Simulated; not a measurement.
Computed with DFT PBE, scalar-relativistic, plane waves, PAW. Settings: cutoff 420 eV, Γ-centred meshes spaced at most about 0.3 Å⁻¹, and about 0.25 Å⁻¹ or finer for metals (2π included), Gaussian smearing. No spin polarisation.

These are static total energies at zero pressure.

Two relaxed structures of CdTeSe₄:

A.

```xyz
6
Lattice="3.8277 0.0000 0.0000 0.0000 3.8277 0.0000 0.0000 0.0000 10.9569" Properties=species:S:1:pos:R:3 pbc="T T T"
Cd    0.0000    0.0000    5.4785
Te    0.0000    0.0000    0.0000
Se    1.9139    1.9139    4.0114
Se    1.9139    1.9139    9.3952
Se    1.9139    1.9139    1.5618
Se    1.9139    1.9139    6.9455
```

B.

```xyz
6
Lattice="4.7635 0.0000 0.0000 -2.3817 4.1253 0.0000 0.0000 0.0000 7.3276" Properties=species:S:1:pos:R:3 pbc="T T T"
Cd    0.0000    0.0000    0.0000
Te    0.0000    0.0000    3.6638
Se    0.0000    2.7502    5.4944
Se    2.3817    1.3751    5.4944
Se    2.3817    1.3751    1.8332
Se    0.0000    2.7502    1.8332
```

Question: Which form is favoured at zero pressure, and by what margin per atom?

Answer: A is lower, by 247 meV/atom. A has space group P4/mmm (No. 123), 26.8 Å³/atom and no gap on its mesh; B has space group P6/mmm (No. 191), 24.0 Å³/atom and no gap. Counting Se or Te atoms around Cd (for each partner element, those within 1.25 times its shortest distance or 1.15 times the sum of covalent radii, where it is the nearest in units of that sum or under 1.3; the shortest distance is added where it is long for a bond), A has Cd 8 and B has Cd 14 from 3.3 Å. A holds Se–Se pairs (shortest 2.45 Å); in B the shortest Se–Se distance is 2.75 Å, near bonding range too. The lower one is the more open, so pressure narrows the difference. Even the lower one lies +0.13 eV/atom against the reference forms of the elements (uncorrected), so neither is stable at this level. In A, Cd is surrounded by 8 Se at 3.08 Å and 4 Cd at 3.83 Å; around Te lie 8 Se at 3.12 Å and 4 Te at 3.83 Å; around Se on its first site lie 1 Se at 2.45 Å, 1 Se at 2.93 Å and 4 Cd at 3.08 Å; 1 more site not described. In B, around Cd lie 12 Se at 3.31 Å and 2 Te at 3.66 Å; Te is surrounded by 12 Se at 3.30 Å and 2 Cd at 3.66 Å; around Se lie 3 Se at 2.75 Å, 3 Te at 3.30 Å and 3 Cd at 3.31 Å. Both come from invented guesses.

These runs have no spin–orbit coupling, which can matter for Te. Cells relaxed within their symmetry can be saddle points.
